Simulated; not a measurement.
Here is an unrelaxed guess for AlB5N6.

```yaml
crystal:
  lattice:
    - [2.55974, 0.00000, 0.00000]
    - [-1.27987, 2.21680, 0.00000]
    - [0.00000, 0.00000, 20.42848]
  atoms:
    - { symbol: Al, position: [0.33333, 0.66667, 0.50000] }
    - { symbol: B, position: [0.33333, 0.66667, 0.83333] }
    - { symbol: B, position: [0.33333, 0.66667, 0.16667] }
    - { symbol: B, position: [0.66667, 0.33333, 0.00000] }
    - { symbol: B, position: [0.66667, 0.33333, 0.33333] }
    - { symbol: B, position: [0.66667, 0.33333, 0.66667] }
    - { symbol: N, position: [0.33333, 0.66667, 0.00000] }
    - { symbol: N, position: [0.33333, 0.66667, 0.33333] }
    - { symbol: N, position: [0.33333, 0.66667, 0.66667] }
    - { symbol: N, position: [0.66667, 0.33333, 0.83333] }
    - { symbol: N, position: [0.66667, 0.33333, 0.16667] }
    - { symbol: N, position: [0.66667, 0.33333, 0.50000] }
```

Method: DFT PBE, scalar-relativistic, plane waves, PAW. Settings: cutoff 420 eV, Γ-centred mesh 6×6×1 on the computed 12-atom cell, Gaussian smearing of 0.10 eV; no spin polarisation.

The zero of energy is the elements' standard structures at the same level (N₂ as a molecule); no fitted shifts are applied.

**Question.** Estimate its pressure, forces and energy as it stands.

**Answer.** The pressure is 24.5 GPa (the mean over three directions, positive in compression), the largest force is 0.06 eV/Å, and the energy is −0.64 eV/atom against the elements. The shortest distance is 1.48 Å.

**Question.** Is it a good guess?

**Answer.** A fair one: relaxing gains about 0.08 eV/atom in 30 ionic steps and ends at −0.719 eV/atom on the finer mesh. The symmetry stays P-6m2 (No. 187). The volume per atom grows by 25.5 %, from 9.7 to 12.1 Å³. The shortest distance goes from 1.48 Å (Al–N and B–N) to 1.53 Å (Al–N and B–N). The ratio c/a of the conventional cell changes by a factor of 1.13. Conventional cell: a = 2.648 Å, c = 23.945 Å. Al is surrounded by 3 N at 1.53 Å; around B on a site of symmetry 3m lie 3 N at 1.53 Å; N on a site of symmetry -6m2 is surrounded by 3 B at 1.53 Å; 5 more sites not described.

The last run used a 12×12×1 mesh (in the run's order of axes) for its 12-atom cell and Gaussian smearing of 0.02 eV. No dispersion correction is applied, so the spacing and binding between layers, chains or molecules are poorly described. The relaxation can't lower the symmetry of the start, and the grade says only how near the guess is to its own end. Symmetry constrained the relaxation, so the result can be a saddle point.

Wall-clock times with 12 atoms in the input, where recorded: PBE single point, 5.2 s; PBE cell relaxation (3 runs), 42 s to 6.2 min each. They ran on one thread of Intel Xeon at 2.5 GHz (Skylake/Cascade Lake). Launch command: `dft run input.yaml --threads 1 --pin off --max-ram 2560MiB --backend cpu --events-out ev --progress --plain --runs-dir out`. The times give a sense of scale, and aren't a controlled comparison. The hosts were shared, and the program was a development build.
